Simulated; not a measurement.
## Settings compared: PtS$_{2}$Cl

The input file (plane waves):

```yaml
crystal:
  lattice:
    - [1.840656, 3.188103, 0.0]
    - [-1.840656, 3.188103, 0.0]
    - [0.0, -2.125402, 7.186001]
  atoms:
    - { symbol: Pt, position: [0.156, 0.156, 0.468] }
    - { symbol: Cl, position: [0.0, 0.0, 0.0] }
    - { symbol: S, position: [0.2713, 0.2713, 0.8139] }
    - { symbol: S, position: [0.7341, 0.7341, 0.2023] }
  symmetry: { tolerance: 0.0003 }
kpoints:
  mp_grid: { grid: [6, 6, 6], shift: [0, 0, 0] }
magnetization:
  spin_polarized: false
scf:
  occupations: { method: gaussian, width: 0.0111 }
hamiltonian:
  pseudopotentials: { kind: paw }
  xc: r2scan
basis:
  ecutwfc: 500
output:
  forces: true
  stress: true
  eigenvalues: true
  write_density: true
  write_potential: true
  elf: true
  volumetric_format: npy
```

Run with:

```bash
dft run input.yaml --threads 1 --pin off --max-ram 2560MiB --backend cpu --events-out ev --progress --plain --runs-dir out
```

Origin of the cell: a known structure type with other elements, at an estimated volume, so it need not be a known compound.

Output of this run (shortened):

```
Warning: crystal.lattice misses the space group found at crystal.symmetry.tolerance 3.0e-4 in a digit that the deck types, which is why this is a warning: making the lattice exact moves one o […]
Pseudopotentials: kind: paw
Pseudopotential: Pt, paw, valence charge 18, recommended cutoff 500 eV (meta_gga), Pt.paw
Pseudopotential: Cl, paw, valence charge 7, recommended cutoff 500 eV (meta_gga), Cl.paw
Pseudopotential: S, paw, valence charge 6, recommended cutoff 500 eV (meta_gga), S.paw
Functional definition: r2SCAN
  exchange = r2scan_x(k0 = k0, k1 = k1, a1 = a1)
  correlation = r2scan_c
Crystal: 4 atoms, lattice volume = 84.338 Å³
Basis set: ecut = 500 eV, 2169 PW (Γ), exchange–correlation on 108×108×240 points (64 copies of the dense FFT grid, shifted against one another)
Bands: 23, of which v1, the nominal top of the filled ones, is band 19 counted from 1 (18 counted from 0)
[… 12 lines left out …]
Initial density: superposition of atomic densities (neutral atoms: chi_scale 0, normalization atom), corrected by the library's trained network
Functional: x = r2scan, c = r2scan; τ floored in thin density (d = 2e-4 eV/Å³)
SCF iter   1: F=—  HF=-15427.287310 eV  Δρ=1.61e-2  dr2=4.42e-1  dr2_τ=2.85e-2
SCF iter   2: F=—  HF=-15427.322686 eV  Δρ=1.90e-2  dr2=9.56e-1  dr2_τ=8.71e-2  defer=11
SCF iter   3: F=—  HF=-15427.268873 eV  Δρ=4.87e-3  dr2=2.41e-2  dr2_τ=3.26e-4  defer=11
SCF iter   4: F=—  HF=-15427.269586 eV  Δρ=2.04e-3  dr2=1.28e-2  dr2_τ=4.98e-4  defer=11
SCF iter   5: F=—  HF=-15427.268981 eV  Δρ=7.48e-4  dr2=1.58e-3  dr2_τ=4.51e-5  defer=11
SCF iter   6: F=—  HF=-15427.268858 eV  Δρ=3.06e-4  dr2=2.28e-4  dr2_τ=4.71e-6  defer=11
SCF iter   7: F=—  HF=-15427.268860 eV  Δρ=1.23e-4  dr2=3.29e-5  dr2_τ=1.06e-6  defer=11
SCF iter   8: F=—  HF=-15427.268861 eV  Δρ=5.05e-5  dr2=5.08e-6  dr2_τ=1.86e-7  defer=11
SCF iter   9: F=—  HF=-15427.268861 eV  Δρ=1.55e-5  dr2=6.47e-7  dr2_τ=8.79e-9  defer=11
SCF iter  10: F=-15427.268861 eV  HF=-15427.268861 eV  Δρ=2.33e-6  dr2=1.09e-8  dr2_τ=6.93e-10
SCF 1 converged in 10 iterations: F = -15427.268861 eV  dr2 = 1.09e-8
SCF converged after 10 iterations
Free energy (F): -15427.268861 eV
Harris-Foulkes:  -15427.268861 eV  (|F-HF|=8.49e-9)
Internal energy: -15427.268584 eV  (E = F + TS)
E sigma→0 (E₀):  -15427.268723 eV
Entropy (-TS):   -0.000277 eV (-0.069 meV/atom)
Fermi energy:    7.748356 eV
--- Per-component energies (eV) ---
  E_band       = -393.326861
  E_kinetic    = 1000.213257
  E_local      = -3137.832806  (includes V_loc(G=0)·N_el)
  E_nonlocal   = 291.519300
  E_hartree    = 1183.852910
  E_xc         = -529.349830
  E_vxc        = -650.445220  (∫ρ·V_xc dr)
  E_paw        = -11364.486786  (= ΣΔE_a)
  E_vpaw       = -302.031098  (= ΣTr[D̂ρ^β])
  E_aug_tail   = 0.000189  (compensation charges beyond the density's cutoff)
  E_vtau       = 37.549214  (kinetic-family band-sum trace: ∫τ·v_τ [+ j·A + Jᵃ·Aᵃ] dr)
  E_ewald      = -2870.597382
  E_core_change = -0.587435  (= ΣΔE_core)
  E_smearing   = -0.000277  (= −TS)
  Σ components = -15427.268861   (vs F -15427.268861, Δ=0.00e0)
--- Forces (eV/Å), atoms counted from 1 ---
  atom   1  Pt    -0.000000     0.000000     0.482323
  atom   2  Cl     0.000000    -0.000000    -0.558928
  atom   3  S      0.000000    -0.000000    -3.841843
  atom   4  S      0.000000     0.000000     3.918401
  max |Σ_I F_I| component: 4.72e-5 eV/Å
--- Stress (GPa, compression-positive) ---
       -0.895841      -0.000000       0.000000
       -0.000000      -0.895841      -0.000000
        0.000000      -0.000000     -12.946972
  P = ⅓ Tr σ = -4.9129 GPa (-49.129 kbar)
```

The same input was run again with these changes:

1. `hamiltonian.hubbard` default → { sites: [{ species: Pt, l: d, u_eff: 1.0 }], double_counting: amf }; `magnetization` { spin_polarized: false } → { spin_polarized: true } (starts: flip); typed moments: none
2. `scf.occupations.method` gaussian → fermi_dirac; `scf.occupations.width` 0.0111 → 0.01; `magnetization` { spin_polarized: false } → { spin_polarized: true } (starts: random); typed moments: Pt1 2, Cl2 0.5, S3 4, S4 4
3. `kpoints.mp_grid.grid` [6, 6, 6] → [8, 8, 8]; `scf.lower_state_search` default → standard
4. `magnetization` { spin_polarized: false } → { spin_polarized: true } (starts: small); typed moments: Pt1 0.2, Cl2 0.2, S3 0.2, S4 0.2

| run | end | SCF iterations | P (GPa) | max force component (eV/Å) | moment (μB) | ΔE(σ→0) (meV/atom) |
| --- | --- | --- | --- | --- | --- | --- |
| base | converged | 10 | -4.91 | 3.918 | – | 0 |
| 1 | converged | 25 | -4.91 | 3.970 | 0.08 | – |
| 2 | converged | 64 | -4.91 | 3.918 | 0.00 | -0.03 |
| 3 | converged | 10 | -4.82 | 3.805 | – | 4.75 |
| 4 | converged | 46 | -4.91 | 3.919 | 0.03 | -0.03 |

Energies are compared only where functional, datasets, charge and starting cell are the same.

Caveats of the base run: no moments, though an odd count or open d shells may carry them; no spin-orbit coupling, though heavy elements are present; the k mesh is coarse if the cell is a metal.

Run 1: spin is on but no moment was typed.
Run 2: a starting moment was lost; typed moments were cut to what the open shells hold.
Run 4: a starting moment was lost.

The base run ran for 9 s on 1 thread of Intel(R) Xeon(R) 6975P-C (Granite Rapids), on a shared host, peak memory 0.56 GiB, from the program's own first density.
